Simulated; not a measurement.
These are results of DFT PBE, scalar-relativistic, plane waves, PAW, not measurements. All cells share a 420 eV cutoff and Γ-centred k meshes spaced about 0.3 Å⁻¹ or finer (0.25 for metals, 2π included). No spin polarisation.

Temperature and zero-point effects are left out.

Two forms of Be₂Se were relaxed alike.

A.

```cif
data_structure
_symmetry_space_group_name_H-M 'P-4m2'
_symmetry_Int_Tables_number 115
_cell_length_a 3.4623
_cell_length_b 3.4623
_cell_length_c 11.3165
_cell_angle_alpha 90.000
_cell_angle_beta 90.000
_cell_angle_gamma 90.000
_cell_volume 135.65
loop_
_atom_site_label
_atom_site_type_symbol
_atom_site_symmetry_multiplicity
_atom_site_Wyckoff_symbol
_atom_site_fract_x
_atom_site_fract_y
_atom_site_fract_z
_atom_site_occupancy
Be1 Be 2 g 0.50000 0.00000 0.64272 1
Be2 Be 1 d 0.00000 0.00000 0.50000 1
Be3 Be 1 c 0.50000 0.50000 0.50000 1
Be4 Be 2 g 0.50000 0.00000 0.11897 1
Se1 Se 2 f 0.50000 0.50000 0.76105 1
Se2 Se 1 a 0.00000 0.00000 0.00000 1
```

B.

```cif
data_structure
_symmetry_space_group_name_H-M 'Pnma'
_symmetry_Int_Tables_number 62
_cell_length_a 7.6991
_cell_length_b 3.7584
_cell_length_c 5.9064
_cell_angle_alpha 90.000
_cell_angle_beta 90.000
_cell_angle_gamma 90.000
_cell_volume 170.91
loop_
_atom_site_label
_atom_site_type_symbol
_atom_site_symmetry_multiplicity
_atom_site_Wyckoff_symbol
_atom_site_fract_x
_atom_site_fract_y
_atom_site_fract_z
_atom_site_occupancy
Be1 Be 4 c 0.47777 0.25000 0.41831 1
Be2 Be 4 c 0.52144 0.75000 0.20808 1
Se1 Se 4 c 0.83205 0.75000 0.60022 1
```

Question: Which form is favoured at zero pressure, and by what margin per atom?

Answer: A is lower, by 39 meV/atom. A has space group P-4m2 (No. 115), 15.1 Å³/atom and no gap on its mesh; B has space group Pnma (No. 62), 14.2 Å³/atom and no gap. Counting Se atoms around Be (those within 1.25 times the shortest such distance or 1.15 times the sum of covalent radii, 1.27 where that leaves under three; the shortest distance is added where it exceeds 1.18 times the sum of covalent radii; a slash parts the counts of unlike sites), A has Be 2/2 from 3.0 Å/4/8 from 3.8 Å and B has Be 2/3. The lower one is the more open, so pressure narrows the difference. In A, Be on a site of symmetry 2mm is surrounded by 2 Se at 2.19 Å and 4 Be at 2.37 Å; Be on a site of symmetry -4m2 has 8 Be at 2.37–2.45 Å; around Se on a site of symmetry 2mm lie 4 Be at 2.19–2.20 Å; 3 more sites not described. In B, around Be on its first site lie 5 Be at 2.14–2.28 Å and 2 Se at 2.38–2.39 Å; Be on its second site has 3 Be at 2.21–2.28 Å and 3 Se at 2.28–2.33 Å; around Se lie 5 Be at 2.28–2.39 Å. Both come from trial cells of a structure search.

The zero gap of Pnma may come from the functional, which often closes small gaps, or the cell may be a true semimetal. A has imaginary phonons (to 305i cm⁻¹), so it is a saddle point at this level. A kick in its own cell came back all the same. With atoms moved at random, B came back.

Wall time of the runs, where recorded: PBE cell relaxation (2 runs, 9 to 12 atoms), 1.8 to 3.8 min each on one thread; PBE phonon run, 18 min on 3 threads. They ran on Arm Neoverse V2. Launch command of the longest: `dft run input.yaml --threads 3 --pin off --max-ram 7680MiB --backend cpu --events-out ev --progress --plain --runs-dir out`. This isn't a like-for-like benchmark. The hosts were shared, and the program was a development build.
